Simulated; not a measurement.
An input:

```yaml
crystal:
  lattice:
    - [0.0, 2.4356804011, 2.4356804011]
    - [2.4356804011, 0.0, 2.4356804011]
    - [2.4356804011, 2.4356804011, 0.0]
  atoms:
    - { symbol: Sc, position: [0.0, 0.0, 0.0] }
hamiltonian:
  xc: rpbe
  pseudopotentials:
    kind: paw
    paw:
      Sc: "pseudopotentials/Sc.paw"
basis:
  ecutwfc: 420
  fft_grid_basis: typed
kpoints:
  mp_grid: { grid: [13, 13, 13], shift: [0, 0, 0] }
magnetization:
  spin_polarized: false
scf:
  occupations: { method: fermi_dirac, width: 0.1 }
  lower_state_search: "off"
output:
  stress: true
```

Output

```
Engine: dft, x86_64-unknown-linux-gnu
Pseudopotentials: kind: paw
Pseudopotential: Sc, paw, valence charge 11, recommended cutoff 420 eV (normal) 
Functional definition: RPBE
  parameter kappa = 0.804
  parameter beta = 0.06672455060314922
  exchange = rpbe_x(kappa = kappa, mu = beta*pi^2/3)
  correlation = pbe_c(beta = beta)
Crystal: 1 atoms, lattice volume = 28.900 Å³
Basis set: ecut = 420 eV, 537 PW (Γ)
Bands: 10, of which v1, the nominal top of the filled ones, is band 6 counted from 1 (5 counted from 0)
Symmetry: 48 space group operations
Space group: Fm-3m (ITA 225), of the structure as read, at distance tolerance 3.1e-5 Å
k-points: 84 of 2197
Non-local potential: Sc, projectors of the file, l = 0: 3, l = 1: 2, l = 2: 3, l = 3: 1
PAW form: soft (Blöchl's): semilocal exchange-correlation on the pseudo side does not see the compensation charge
PAW frozen core: Sc, regenerated for the run's functional, and the local potential with it (the file was generated under x = pbe(κ = 0.804, μ = 0.2195149727645171), c = pbe(β = 0.06672455060314922))
PAW one-centre angular grid: Sc, 590 points (default); XC on 64 Gauss nodes
Initial density: superposition of atomic densities (neutral atoms: chi_scale 0, normalization atom), corrected by the library's trained network
Initial wavefunctions: pseudopotential atomic-orbital guess
Functional: x = rpbe, c = pbe(β = 0.06672455060314922)
SCF iter   1: F=—  HF=-2140.093729 eV  |F-HF|=—  |Δ(HF+E_count)|=         —  Δρ=2.31e-3  dr2=6.96e-4  ethr=1.77e-3  ⟨swp⟩=4.1  Hψ=4242  notcnv=0
SCF iter   2: F=—  HF=-2140.093749 eV  |F-HF|=—  |Δ(HF+E_count)|=   2.01e-5  Δρ=1.46e-3  dr2=3.45e-4  ethr=6.33e-6  ⟨swp⟩=1.2  Hψ=1532  notcnv=0
SCF iter   3: F=—  HF=-2140.094042 eV  |F-HF|=—  |Δ(HF+E_count)|=   2.93e-4  Δρ=5.36e-4  dr2=9.69e-5  ethr=3.14e-6  ⟨swp⟩=2.6  Hψ=1345  notcnv=0
SCF iter   4: F=—  HF=-2140.094008 eV  |F-HF|=—  |Δ(HF+E_count)|=   3.36e-5  Δρ=1.10e-4  dr2=1.62e-6  ethr=8.81e-7  ⟨swp⟩=2.7  Hψ=1421  notcnv=0
SCF iter   5: F=—  HF=-2140.094009 eV  |F-HF|=—  |Δ(HF+E_count)|=   8.38e-7  Δρ=2.29e-5  dr2=1.73e-7  ethr=1.47e-8  ⟨swp⟩=2.7  Hψ=1419  notcnv=0
SCF iter   6: F=-2140.094009 eV  HF=-2140.094009 eV  |F-HF|=7.78e-9  |Δ(HF+E_count)|=   6.37e-9  Δρ=8.40e-6  dr2=2.17e-8  ethr=9.09e-10  ⟨swp⟩=3.1  Hψ=2151  notcnv=0
SCF 1 converged in 6 iterations: F = -2140.094009 eV  dr2 = 2.17e-8
SCF converged after 6 iterations
Free energy (F): -2140.094009 eV
Harris-Foulkes:  -2140.094009 eV  (|F-HF|=7.78e-9)
Internal energy: -2140.019828 eV  (E = F + TS)
E sigma→0 (E₀):  -2140.056919 eV
Entropy (-TS):   -0.074181 eV (-74.181 meV/atom)
Fermi energy:    7.727322 eV
--- Per-component energies (eV) ---
  E_band       = -189.888070
  E_kinetic    = 258.012564
  E_local      = -907.123925  (includes V_loc(G=0)·N_el)
  E_nonlocal   = 81.678403
  E_hartree    = 310.083848
  E_xc         = -103.488797
  E_vxc        = -127.538834  (∫ρ·V_xc dr)
  E_paw        = -959.187795  (= ΣΔE_a)
  E_vpaw       = -115.087837  (= ΣTr[D̂ρ^β])
  E_aug_tail   = 0.000009  (compensation charges beyond the density's cutoff)
  E_ewald      = -819.942037
  E_core_change = -0.052098  (= ΣΔE_core)
  E_smearing   = -0.074181  (= −TS)
  E_closure    = 0.000000  (closes the sum)
  Σ components = -2140.094009   (vs F -2140.094009, Δ=0.00e0)
--- Stress (GPa, compression-positive) ---
       -4.543422      -0.000000       0.000000
        0.000000      -4.543422       0.000000
        0.000000       0.000000      -4.543422
  P = ⅓ Tr σ = -4.5434 GPa (-45.434 kbar)
```

Cost: the RPBE equation of state behind this took 0.91 s on 2 threads of Intel Xeon Platinum 8488C (Sapphire Rapids). The host was shared, and the program was a development build.
